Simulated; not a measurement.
## Property card for K2SnO3

These are results of DFT PBE, scalar-relativistic, plane waves, PAW, not measurements.

Plane waves to 420 eV, a k mesh through Γ of 6×6×4 on the computed 12-atom cell and Gaussian smearing (0.02 eV); no spin polarisation.

The structure is relaxed at this level of theory with its symmetry kept, and needn't be the ground state of this composition.

```cif
data_structure
_symmetry_space_group_name_H-M 'P 1'
_symmetry_Int_Tables_number 1
_cell_length_a 6.6341
_cell_length_b 6.6341
_cell_length_c 7.8435
_cell_angle_alpha 90.000
_cell_angle_beta 90.000
_cell_angle_gamma 120.000
_cell_volume 298.96
loop_
_atom_site_label
_atom_site_type_symbol
_atom_site_fract_x
_atom_site_fract_y
_atom_site_fract_z
_atom_site_occupancy
K1 K 0.33333 0.66667 0.25000 1
K2 K 0.66667 0.33333 0.75000 1
K3 K 0.00000 0.00000 0.50000 1
K4 K 0.00000 0.00000 0.00000 1
Sn1 Sn 0.66667 0.33333 0.25000 1
Sn2 Sn 0.33333 0.66667 0.75000 1
O1 O 0.83326 0.66652 0.25000 1
O2 O 0.16674 0.33348 0.75000 1
O3 O 0.16674 0.83326 0.75000 1
O4 O 0.33348 0.16674 0.25000 1
O5 O 0.83326 0.16674 0.25000 1
O6 O 0.66652 0.83326 0.75000 1
```

```json
{"Space group": "P6_3/mmc (No. 194)", "Volume per atom": "168.1 bohr³", "Formation energy from the elements' standard states (uncorrected)": "-1.250 eV/atom", "Kohn–Sham band gap": "1.67 eV", "Orbital (Löwdin) character of the top 1 eV of the valence band": "O 2p 95 %", "Orbital (Löwdin) character of the lowest 1 eV of the conduction band": "K 4s 39 %, O 2p 34 %, Sn 5s 13 %, unprojected 6 %"}
```

The cell was found from a structure generator's guess, not taken from experiment. Kohn–Sham gaps at this level usually fall short of measured ones. Löwdin shares on free-atom orbitals overweight diffuse shells in the empty bands.

Wall time of the runs with 12 atoms in the input, where recorded: PBE cell relaxation, 1.9 min; PBE single point, 2.9 min. They ran on one thread of Intel Xeon at 2.7 GHz. Launch command: `dft run input.yaml --threads 1 --pin off --max-ram 2560MiB --backend cpu --events-out ev --progress --plain --runs-dir out`. The times give a sense of scale, and aren't a controlled comparison. The hosts were shared with other jobs. The program was a development build.
